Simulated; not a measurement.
# Two states of CoF2

```
CELL_PARAMETERS angstrom
4.75737 0.00000 0.00000
0.00000 4.75737 0.00000
0.00000 0.00000 3.12726
ATOMIC_POSITIONS crystal
Co 0.00000 0.00000 0.00000
Co 0.50000 0.50000 0.50000
F 0.30400 0.30400 0.00000
F 0.69600 0.69600 0.00000
F 0.80400 0.19600 0.50000
F 0.19600 0.80400 0.50000
```

Method: PBE, with U_eff = 2.98 eV on Co d (all-electron-ortho-atomic projectors); PAW, plane waves to 420 eV, 5×5×8 Γ-centred mesh, gaussian occupations (width 0.0625 eV), atoms fixed.

State A: Co1 up, Co2 down (collinear spin). State B: Co1 up, Co2 up (collinear spin).

Which state is lower, and how do they differ?

State A is lower by 7.6 meV an atom at zero smearing.

| state | free energy (meV/atom) | largest moment in a small sphere (μB) | net moment (μB/cell) | gap on mesh (eV) | pressure (GPa) | largest force (eV/Å) |
| --- | --- | --- | --- | --- | --- | --- |
| A | 0.0 | 2.60 | 0.00 | 3.12 | 4.6 | 0.11 |
| B | 7.6 | 2.62 | 6.00 | 3.12 | 4.9 | 0.10 |

Origin: a known structure type with other elements, at an estimated volume, so it need not be a known compound. Caveats: gaps of Fe, Co and Ni magnets come out low on these datasets; an odd or shifted mesh can miss the band edges, so this level's true gap may be smaller.

Cost: of two timed runs behind this (inputs of 6 atoms), the shorter took 61 s of wall time and the longer 77 s, on one thread (processor not recorded). The program was a development build.
